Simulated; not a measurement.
# SrCu2As2 (I4/mmm): magnetic orders compared

Which of a few magnetic orders of SrCu2As2 (I4/mmm) is lowest at one geometry?

Method: DFT PBE, scalar-relativistic, plane waves, PAW.

## 1. The system as given

Symmetry: I4/mmm, No. 139, tetragonal system. Conventional cell: a = 4.188 Å, b = 4.188 Å, c = 11.108 Å, α = 90.00°, β = 90.00°, γ = 90.00°. Sr (site symmetry 4/mmm) is surrounded by 8 As at 3.29 Å and 8 Cu at 3.48 Å. Around Cu (site symmetry -4m2) lie 4 As at 2.49 Å. Around As (site symmetry 4mm) lie 4 Cu at 2.49 Å and 1 As at 2.86 Å and 4 Sr at 3.29 Å.

Coordinates:

```xyz
5
Lattice="-2.0941 2.0941 5.5538 2.0941 -2.0941 5.5538 2.0941 2.0941 -5.5538" Properties=species:S:1:pos:R:3 pbc="T T T"
Sr    0.0000    0.0000    0.0000
Cu    0.0000    2.0941    2.7769
Cu    2.0941    0.0000    2.7769
As    0.0000    0.0000    4.1226
As    0.0000    0.0000    6.9850
```

An earlier run at PBE left this cell at 19.485 Å³/atom and 0.00 GPa (6×6×6 mesh).

## 2. Antiferromagnetic, in the cell as typed

Contents of input.yaml:

```yaml
crystal:
  lattice:
    - [-2.0941496676, 2.0941496676, 5.5538105606]
    - [2.0941496676, -2.0941496676, 5.5538105606]
    - [2.0941496676, 2.0941496676, -5.5538105606]
  atoms:
    - { symbol: Sr, position: [0.0, 0.0, 0.0] }
    - { symbol: Cu, position: [0.75, 0.25, 0.5], spin: 1.0 }
    - { symbol: Cu, position: [0.25, 0.75, 0.5], spin: -1.0 }
    - { symbol: As, position: [0.3711487691, 0.3711487691, 0.0] }
    - { symbol: As, position: [0.6288512309, 0.6288512309, 0.0] }
basis:
  ecutwfc: 300
  ecutrho_ratio: 4
kpoints:
  mp_grid: { grid: [6, 6, 6] }
hamiltonian:
  xc: pbe
scf:
  occupations: { method: gaussian, width: 0.05 }
  lower_state_search: "off"
output:
  forces: true
  stress: true
  eigenvalues: true
  populations: true
magnetization:
  spin_polarized: true
```

Run with:

```console
$ dft run input.yaml --threads 1 --pin off --max-ram 2560MiB --backend cpu --events-out ev --progress --plain --runs-dir out
```

Standard output (excerpt; [...] marks lines left out):

```text
Warning: basis.ecutwfc = 300 eV is below the records' recommended 420 eV, and the density's cutoff is lower with it unless basis.ecutrho_ratio is high enough to keep the records' density cutoff: compare with a run at a higher cutoff
Warning: basis.ecutrho_ratio = 4 (ecutrho = 1200 eV) is below the records' recommended 1680 eV
Warning: RAYON_NUM_THREADS=1 ignored (pool sized by the plan → 1); use --threads N
[...]
Pseudopotentials: kind: paw
Pseudopotential: Sr, paw, valence charge 10, recommended cutoff 420 eV (normal), Sr.paw
Pseudopotential: Cu, paw, valence charge 19, recommended cutoff 420 eV (normal), Cu.paw
Pseudopotential: As, paw, valence charge 15, recommended cutoff 420 eV (normal), As.paw
Functional definition: PBE
[...]
Crystal: 5 atoms, lattice volume = 97.424 Å³
Basis set: ecut = 300 eV, 1135 PW (Γ), FFT grids on a1+a3, a2+a3, a3, exchange–correlation on 48×48×72 points (8 copies of the dense FFT grid, shifted against one another)
Bands: 48, of which v1, the nominal top of the filled ones, is band 39 counted from 1 (38 counted from 0)
Symmetry: 8 space group operations
Space group: I-4m2 (ITA 119), of the structure as read, at distance tolerance 4.6e-5 Å
Magnetic group: BNS 139.538 (UNI 1198), of the structure as read, at distance tolerance 4.6e-5 Å
k-points: 30 of 216 (time reversal used)
[...]
Starting moments: Σ|m| = 2 μB on 2 of 5 sites
Starting magnetic order: antiferromagnet; an inversion exchanges its spin sublattices: spin-degenerate at every k-point
[...]
SCF iter   1: F=—  HF=-26521.967272 eV  |F-HF|=—  |Δ(HF+E_count)|=         —  Δρ=2.51e-1 (↑2.51e-1 ↓2.51e-1)  dr2=2.32e2  dr2_m=1.21e-2  M=-0.000 μB ∫|m|=2.068 μB  β_m=1.00  ethr=3.10e-3  ⟨swp⟩=8.0  Hψ=12612  notcnv=0
[...]
WARN: the starting moments were not kept: the SCF closed with an absolute magnetisation of 1.1e-6 μB, where they sum to 2 μB in size (2 sites). That is at most 0.1 of that sum. Measured as dr2_m measures the in/out step, that magnetisation stands 1.7e-13 eV from none, at or under the [...]
SCF converged after 17 iterations
Magnetization: -0.0000 μB (39.0000 up, 39.0000 down)
Absolute magnetization: 0.0000 μB (∫|ρ↑−ρ↓|, with the PAW one-centre terms)
Spin contamination: 0.0000 ħ² per cell (⟨S²⟩ above its minimum at these occupations)
Per-site moments (μB) at R_I (Å): [(-9.478288288079742e-11, 1.3568269921445224), (-1.6903413046267187e-7, 1.0268104438273713), (1.6714142993277496e-7, 1.0268104438273713), (-1.9204370399778704e-10, 1.0268104438273713), (-1.9204311970384606e-10, 1.0268104438273713)]
Free energy (F): -26508.762235 eV
[...]
E sigma→0 (E₀):  -26508.761454 eV
Entropy (-TS):   -0.001563 eV (-0.313 meV/atom)
Fermi energy:    11.919471 eV
[...]
--- Forces (eV/Å), atoms counted from 1 ---
  atom   1  Sr     0.00000000    -0.00000000     0.00000000
  atom   2  Cu    -0.00000000     0.00000000     0.00000000
  atom   3  Cu     0.00000000    -0.00000000    -0.00000000
  atom   4  As    -0.00000000    -0.00000000     0.00000344
  atom   5  As     0.00000000     0.00000000    -0.00000344
[...]
--- Stress (GPa, compression-positive) ---
       -0.013065       0.000000      -0.000000
        0.000000      -0.013065      -0.000000
       -0.000000      -0.000000       0.035370
  P = ⅓ Tr σ = 0.0031 GPa (0.031 kbar)
--- Band table (eV; the first three rows and the last of 60) ---
[...]
--- Löwdin populations: 5 sites ---
  site symbol       q [e]    m [muB]
     0     Sr      8.3928     0.0000
     1     Cu     18.4505    -0.0000
     2     Cu     18.4505     0.0000
     3     As     16.0103    -0.0000
     4     As     16.0103    -0.0000
  spilling = 0.008791 (of n_electrons = 78.000000)
```

It took 16 s on 1 thread of Intel Xeon 6975P-C (Granite Rapids), shared host; peak memory 0.44 GiB.

In short: volume 19.485 Å³/atom, pressure 0.00 GPa, metallic, no moment left.

In this order, neighbours among magnetic atoms: 0 of 4 parallel, 4 of 4 parallel (shell by shell, nearest first).

## 3. Ferromagnetic, larger cell

Contents of input.yaml:

```yaml
crystal:
  lattice:
    - [4.1882993353, 0.0, 0.0]
    - [0.0, 4.1882993353, 0.0]
    - [0.0, 0.0, 11.1076211211]
  atoms:
    - { symbol: Sr, position: [0.0, 0.0, 0.0] }
    - { symbol: Cu, position: [0.0, 0.5, 0.25], spin: 1.0 }
    - { symbol: Cu, position: [0.5, 0.0, 0.25], spin: 1.0 }
    - { symbol: As, position: [0.0, 0.0, 0.3711487691] }
    - { symbol: As, position: [0.0, 0.0, 0.6288512309] }
    - { symbol: Sr, position: [0.5, 0.5, 0.5] }
    - { symbol: Cu, position: [0.5, 1.0, 0.75], spin: 1.0 }
    - { symbol: Cu, position: [1.0, 0.5, 0.75], spin: 1.0 }
    - { symbol: As, position: [0.5, 0.5, 0.8711487691] }
    - { symbol: As, position: [0.5, 0.5, 1.1288512309] }
basis:
  ecutwfc: 300
  ecutrho_ratio: 4
kpoints:
  mp_grid: { grid: [4, 4, 2] }
hamiltonian:
  xc: pbe
scf:
  occupations: { method: gaussian, width: 0.05 }
  lower_state_search: "off"
output:
  forces: true
  stress: true
  eigenvalues: true
  populations: true
magnetization:
  spin_polarized: true
```

Run with:

```console
$ dft run input.yaml --threads 1 --pin off --max-ram 2560MiB --backend cpu --events-out ev --progress --plain --runs-dir out
```

Standard output (excerpt; [...] marks lines left out):

```text
Warning: basis.ecutwfc = 300 eV is below the records' recommended 420 eV, and the density's cutoff is lower with it unless basis.ecutrho_ratio is high enough to keep the records' density cutoff: compare with a run at a higher cutoff
Warning: basis.ecutrho_ratio = 4 (ecutrho = 1200 eV) is below the records' recommended 1680 eV
Warning: RAYON_NUM_THREADS=1 ignored (pool sized by the plan → 1); use --threads N
[...]
[... 5 set-up lines as earlier in the session ...]
[...]
Crystal: 10 atoms, lattice volume = 194.848 Å³
Basis set: ecut = 300 eV, 2291 PW (Γ), exchange–correlation on 48×48×128 points (8 copies of the dense FFT grid, shifted against one another)
Bands: 96, of which v1, the nominal top of the filled ones, is band 78 counted from 1 (77 counted from 0)
Symmetry: 32 space group operations
Space group: I4/mmm (ITA 139), of the structure as read, at distance tolerance 5.8e-5 Å
[...]
WARN: the starting moments were not kept: the SCF closed with an absolute magnetisation of 1.3e-5 μB, where they sum to 4 μB in size (4 sites). That is at most 0.1 of that sum. Measured as dr2_m measures the in/out step, that magnetisation stands 8.3e-12 eV from none, at or under the [...]
Free energy (F): -53017.433884 eV
[...]
E sigma→0 (E₀):  -53017.429629 eV
Entropy (-TS):   -0.008509 eV (-0.851 meV/atom)
Fermi energy:    11.991523 eV
[...]
--- Forces (eV/Å), atoms counted from 1 ---
  atom   1  Sr     0.00000000    -0.00000000     0.00000000
  atom   2  Cu     0.00000000    -0.00000000    -0.00000000
  atom   3  Cu     0.00000000     0.00000000     0.00000000
  atom   4  As     0.00000000     0.00000000     0.04962823
  atom   5  As     0.00000000     0.00000000    -0.04962823
  atom   6  Sr     0.00000000     0.00000000     0.00000000
  atom   7  Cu     0.00000000    -0.00000000    -0.00000000
  atom   8  Cu    -0.00000000     0.00000000    -0.00000000
[...]
--- Stress (GPa, compression-positive) ---
        0.052050      -0.000000       0.000000
       -0.000000       0.052050       0.000000
        0.000000       0.000000      -0.195104
  P = ⅓ Tr σ = -0.0303 GPa (-0.303 kbar)
--- Band table (eV; the first three rows and the last of 24) ---
[...]
--- Löwdin populations: 10 sites ---
  site symbol       q [e]    m [muB]
     0     Sr      8.3924    -0.0000
     1     Cu     18.4511     0.0000
     2     Cu     18.4511     0.0000
     3     As     16.0102     0.0000
     4     As     16.0102     0.0000
     5     Sr      8.3924    -0.0000
     6     Cu     18.4511     0.0000
     7     Cu     18.4511     0.0000
     8     As     16.0102     0.0000
     9     As     16.0102     0.0000
  spilling = 0.008782 (of n_electrons = 156.000000)
```

It took 17 s on 1 thread of Intel Xeon 6975P-C (Granite Rapids), shared host; peak memory 0.58 GiB.

Result: volume 19.485 Å³/atom, pressure -0.03 GPa, no gap, no moment left.

## 4. Antiferromagnetic, propagation vector (1, 1, 1)

input.yaml, as its differences from that of step 3:

```diff
@@ -8,3 +8,3 @@
     - { symbol: Cu, position: [0.0, 0.5, 0.25], spin: 1.0 }
-    - { symbol: Cu, position: [0.5, 0.0, 0.25], spin: 1.0 }
+    - { symbol: Cu, position: [0.5, 0.0, 0.25], spin: -1.0 }
     - { symbol: As, position: [0.0, 0.0, 0.3711487691] }
@@ -12,3 +12,3 @@
     - { symbol: Sr, position: [0.5, 0.5, 0.5] }
-    - { symbol: Cu, position: [0.5, 1.0, 0.75], spin: 1.0 }
+    - { symbol: Cu, position: [0.5, 1.0, 0.75], spin: -1.0 }
     - { symbol: Cu, position: [1.0, 0.5, 0.75], spin: 1.0 }
```

Run with:

```console
$ dft run input.yaml --threads 1 --pin off --max-ram 2560MiB --backend cpu --events-out ev --progress --plain --runs-dir out
```

Standard output (excerpt; [...] marks lines left out):

```text
Warning: basis.ecutwfc = 300 eV is below the records' recommended 420 eV, and the density's cutoff is lower with it unless basis.ecutrho_ratio is high enough to keep the records' density cutoff: compare with a run at a higher cutoff
Warning: basis.ecutrho_ratio = 4 (ecutrho = 1200 eV) is below the records' recommended 1680 eV
Warning: RAYON_NUM_THREADS=1 ignored (pool sized by the plan → 1); use --threads N
[...]
[... 5 set-up lines as earlier in the session ...]
[...]
Crystal: 10 atoms, lattice volume = 194.848 Å³
Basis set: ecut = 300 eV, 2291 PW (Γ), exchange–correlation on 48×48×128 points (8 copies of the dense FFT grid, shifted against one another)
Bands: 96, of which v1, the nominal top of the filled ones, is band 78 counted from 1 (77 counted from 0)
Symmetry: 16 space group operations
Space group: P42/mmc (ITA 131), of the structure as read, at distance tolerance 5.8e-5 Å
[...]
WARN: the starting moments were not kept: the SCF closed with an absolute magnetisation of 7.0e-6 μB, where they sum to 4 μB in size (4 sites). That is at most 0.1 of that sum. Measured as dr2_m measures the in/out step, that magnetisation stands 1.3e-12 eV from none, at or under the [...]
Free energy (F): -53017.433884 eV
[...]
E sigma→0 (E₀):  -53017.429629 eV
Entropy (-TS):   -0.008509 eV (-0.851 meV/atom)
Fermi energy:    11.991523 eV
[...]
--- Forces (eV/Å), atoms counted from 1 ---
  atom   1  Sr     0.00000000     0.00000000     0.00000000
  atom   2  Cu     0.00000000     0.00000000     0.00000000
  atom   3  Cu     0.00000000     0.00000000     0.00000000
  atom   4  As     0.00000000     0.00000000     0.04963030
  atom   5  As     0.00000000     0.00000000    -0.04963030
  atom   6  Sr     0.00000000     0.00000000     0.00000000
  atom   7  Cu     0.00000000     0.00000000    -0.00000000
  atom   8  Cu     0.00000000     0.00000000     0.00000000
[...]
--- Stress (GPa, compression-positive) ---
        0.052030       0.000000       0.000000
        0.000000       0.052030       0.000000
        0.000000       0.000000      -0.195075
  P = ⅓ Tr σ = -0.0303 GPa (-0.303 kbar)
--- Band table (eV; the first three rows and the last of 24) ---
[...]
--- Löwdin populations: 10 sites ---
  site symbol       q [e]    m [muB]
     0     Sr      8.3924    -0.0000
     1     Cu     18.4511     0.0000
     2     Cu     18.4511    -0.0000
     3     As     16.0102     0.0000
     4     As     16.0102     0.0000
     5     Sr      8.3924    -0.0000
     6     Cu     18.4511    -0.0000
     7     Cu     18.4511     0.0000
     8     As     16.0102     0.0000
     9     As     16.0102     0.0000
  spilling = 0.008782 (of n_electrons = 156.000000)
```

It took 9.7 s on 1 thread of Intel Xeon 6975P-C (Granite Rapids), shared host; peak memory 0.57 GiB.

This gives: volume 19.485 Å³/atom, pressure -0.03 GPa, metallic, no moment left.

In this order, neighbours among magnetic atoms: 0 of 4 parallel, 4 of 4 parallel (shell by shell, nearest first).

(Continued in part 2 of 2.)
